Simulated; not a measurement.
# ZnS: the cell at several levels of theory

Cell and atoms of the known phase of ZnS (P6_3mc) with 4 atoms a cell are relaxed in turn with PBE, r2SCAN, PBEsol, LDA and HSE06.

The runs shown are made with an electronic-structure code. PAW datasets, plane waves, zero pressure. Calculated at 0 K for a non-magnetic cell.

## 1. The structure to begin with

Space group P6_3mc (No. 186), hexagonal; conventional cell a = 3.811 Å, c = 6.234 Å, 19.60 Å³ an atom. Zn has 4 S at 2.31–2.40 Å; S has 4 Zn at 2.31–2.40 Å.

Structure file:

```
Zn S
1.0
     3.81100    0.00000    0.00000
    -1.90550    3.30042    0.00000
     0.00000    0.00000    6.23400
Zn S
2 2
Direct
  0.33333 0.66667 0.00000
  0.66667 0.33333 0.50000
  0.33333 0.66667 0.38500
  0.66667 0.33333 0.88500
```

## 2. Relaxing with PBE

Input file input.yaml:

```yaml
crystal:
  lattice:
    - [3.811, 0.0, 0.0]
    - [-1.9055, 3.3004228138, 0.0]
    - [0.0, 0.0, 6.234]
  atoms:
    - { symbol: Zn, position: [0.3333333333, 0.6666666667, 0.0] }
    - { symbol: Zn, position: [0.6666666667, 0.3333333333, 0.5] }
    - { symbol: S, position: [0.3333333333, 0.6666666667, 0.385] }
    - { symbol: S, position: [0.6666666667, 0.3333333333, 0.885] }
kpoints:
  mp_grid: { grid: [12, 12, 4] }
hamiltonian:
  xc: pbe
scf:
  occupations: { method: fermi_dirac, width: 0.02 }
relax:
  f_tol: 0.005
  cell: {}
output:
  write_density: true
  write_potential: true
  elf: true
  volumetric_format: npy
```

The run is started by

```bash
dft run input.yaml --threads 4 --pin off --max-ram 9216MiB --backend cpu --events-out ev --progress --plain --runs-dir out
```

The runs that follow: r2SCAN: cell and atoms; PBEsol: cell and atoms; LDA: cell and atoms; Relaxing with HSE06.

Q: Predict the outcome of this session. Wanted: for each run, a; c; volume; space group; SCF geometries.

**Answer**, as computed:

| level | a (Å) | c (Å) | volume (Å³/atom) | space group | SCF geometries |
| --- | --- | --- | --- | --- | --- |
| PBE | 3.846 | 6.304 | 20.186 | P6_3mc | 5 |
| r2SCAN | 3.805 | 6.244 | 19.577 | P6_3mc | 4 |
| PBEsol | 3.782 | 6.208 | 19.225 | P6_3mc | 6 |
| LDA | 3.738 | 6.143 | 18.585 | P6_3mc | 6 |
| HSE06 | 3.834 | 6.278 | 19.978 | P6_3mc | 4 |

From the start to the first minimum the volume moved by +3.0 %. LDA gives the smallest cell and PBE the largest; they differ by 8.6 % in volume, a mean of 2.8 % in length. A measured c is 6.2576 Å (300 K; a printed reference work, data compilation); the misses are PBE +0.7 %, r2SCAN -0.2 %, PBEsol -0.8 %, LDA -1.8 %, HSE06 +0.3 %. The calculation is for a static lattice, without the thermal expansion and zero-point motion that a deposited cell holds. The meshes differ: PBE 12×12×4, r2SCAN 12×12×4, PBEsol 12×12×4, LDA 12×12×4, HSE06 6×6×4.

**Sources of the measured values.**

From a printed reference work, data compilation, for a bulk crystal of ZnS at 300 K: lattice constant c 6.2576 Å.

Wall time of the runs with 4 atoms in the input: PBEsol relaxation, 11 s; LDA relaxation, 12 s; PBE relaxation, 13 s; r2SCAN relaxation, 21 s; HSE06 relaxation, 88 s. They ran on 4 threads of Arm Neoverse V2. This isn't a like-for-like benchmark. The hosts were shared, so the times are rough. The program was a development build.
